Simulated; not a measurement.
This input for MgCu2-type ThOs2 was spoiled on purpose:

```yaml
crystal:
  lattice:
    - [0.0, 3.8616024174, 3.8616024174]
    - [3.8616024174, 0.0, 3.8616024174]
    - [3.8616024174, 3.8616024174, 0.0]
  atoms:
    - { symbol: Th, position: [0.75, 0.75, 0.75] }
    - { symbol: Th, position: [0.5, 0.5, 0.5] }
    - { symbol: Os, position: [0.125, 0.125, 0.125] }
    - { symbol: Os, position: [0.625, 0.125, 0.125] }
    - { symbol: Os, position: [0.125, 0.625, 0.125] }
    - { symbol: Os, position: [0.125, 0.125, 0.625] }
basis:
  ecutwfc: 420
  ecutrho_ratio: 4
kpoints:
  mp_grid: { grid: [8, 8, 8] }
hamiltonian:
  xc: pbe
scf:
  occupations: { method: fixed }
  max_iter: 80
output:
  forces: true
  stress: true
```

Launched as:
```sh
dft run input.yaml --threads 4 --pin off --max-ram 8192MiB --backend cpu --events-out ev --progress --plain --runs-dir out
```

Task: What is wrong with it?

Result: Fixed occupations whatever the gap. Against the sound input: scf.occupations: {"method": "gaussian", "width": 0.05} → {"method": "fixed"} (the cap on iterations is only a precaution).

What the program printed:

SCF trace (energy estimate counted from the last row):
```tsv
iteration	ΔE (eV)	density residual (eV)
1	3.5e-03	5.74e-3
2	1.1e-04	2.15e-3
3	-2.2e-05	6.27e-5
4	-1.0e-06	1.03e-5
5	-1.0e-06	7.72e-6
6	0.000	8.02e-7
7	0.000	6.90e-8
```

```
SCF 1 converged in 7 iterations: F = -72006.917839 eV  dr2 = 6.90e-8
SCF converged after 7 iterations
Free energy (F): -72006.917839 eV
E sigma→0 (E₀):  -72006.917839 eV
Fermi energy:    21.351460 eV
--- Forces (eV/Å), atoms counted from 1 ---
  atom   1  Th     0.00000000     0.00000000     0.00000000
  atom   2  Th     0.00000000     0.00000000     0.00000000
  atom   3  Os     0.00000000     0.00000000     0.00000000
  atom   4  Os     0.00000000     0.00000000     0.00000000
  atom   5  Os     0.00000000     0.00000000     0.00000000
  atom   6  Os     0.00000000     0.00000000     0.00000000
--- Stress (GPa, compression-positive) ---
       -0.062159       0.000000       0.000000
        0.000000      -0.062159       0.000000
        0.000000       0.000000      -0.062159
  P = ⅓ Tr σ = -0.0622 GPa (-0.622 kbar)
```

The run converged all the same; its warnings (band overlap at count, metallic iterate, unresolved pair at count) point to the fault. Its energy lies 2 meV/atom from the sound one. Run time: 4.2 s on 4 threads of Arm Neoverse V1 (shared host), peak memory 0.54 GiB. The run before the change (PBE, 420 eV, 8×8×8 mesh) gave:

| run | P (GPa) | gap on the mesh (eV) | cell moment (μB) | largest force component (eV/Å) |
| --- | --- | --- | --- | --- |
| sound | 0.0 | metal | – | 0.000 |
| spoiled | -0.1 | metal | – | 0.000 |

The start was a prototype's sites filled with these elements; the Crystallography Open Database holds the compound in this structure.
